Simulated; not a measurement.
Level of theory: DFT PBE, scalar-relativistic, plane waves, PAW. All cells share a 420 eV cutoff and Γ-centred k meshes spaced at most about 0.3 Å⁻¹ (about 0.25 or finer for metals, 2π included). No spin polarisation.

All energies are static (0 K, no zero-point motion).

Two relaxed structures of Li2Br3:

A.

```yaml
crystal:
  lattice:
    - [4.03487, 0.00000, 0.00000]
    - [-2.01743, 3.49430, 0.00000]
    - [0.00000, 0.00000, 8.53416]
  atoms:
    - { symbol: Li, position: [0.33333, 0.66667, 0.20081] }
    - { symbol: Li, position: [0.66667, 0.33333, 0.79919] }
    - { symbol: Br, position: [0.00000, 0.00000, 0.00000] }
    - { symbol: Br, position: [0.33333, 0.66667, 0.66673] }
    - { symbol: Br, position: [0.66667, 0.33333, 0.33327] }
```

B.

```yaml
crystal:
  lattice:
    - [3.71633, 0.00000, 0.00000]
    - [0.00000, 3.71633, 0.00000]
    - [0.00000, 0.00000, 8.66642]
  atoms:
    - { symbol: Li, position: [0.50000, 0.00000, 0.25279] }
    - { symbol: Li, position: [0.00000, 0.50000, 0.74721] }
    - { symbol: Br, position: [0.00000, 0.00000, 0.00000] }
    - { symbol: Br, position: [0.50000, 0.00000, 0.66214] }
    - { symbol: Br, position: [0.00000, 0.50000, 0.33786] }
```

**Question.** Which is lower in energy, and by how much?

**Answer.** A is lower, by 38 meV/atom. A has space group P-3m1 (No. 164), 24.1 Å³/atom and no gap on its mesh; B has space group P-4m2 (No. 115), 23.9 Å³/atom and no gap. Counting Br atoms around Li (those within 1.25 times the shortest such distance or 1.15 times the sum of covalent radii; a plus sign parts nearer from farther groups), A has Li 3+3 and B has Li 6. In A, Li is surrounded by 3 Br at 2.59 Å and 3 Br at 2.89 Å; around Br on a site of symmetry -3m lie 6 Li at 2.89 Å; around Br on a site of symmetry 3m lie 3 Li at 2.59 Å. In B, Li has 6 Br at 2.73–2.87 Å; Br on a site of symmetry -4m2 is surrounded by 4 Li at 2.87 Å, 4 Br at 3.47 Å and 4 Br at 3.72 Å; Br on a site of symmetry 2mm is surrounded by 4 Li at 2.73 Å and 2 Br at 3.47 Å. Both come from invented guesses.

No dispersion correction is applied, so the spacing and binding between layers, chains or molecules are poorly described (P-3m1, P-4m2), and this can change margins and order among such cells. In P-3m1, P-4m2 an odd number of electrons in the primitive cell allows no gap without spin; a larger cell or a magnetic state could open one. Cells relaxed within their symmetry can be saddle points.
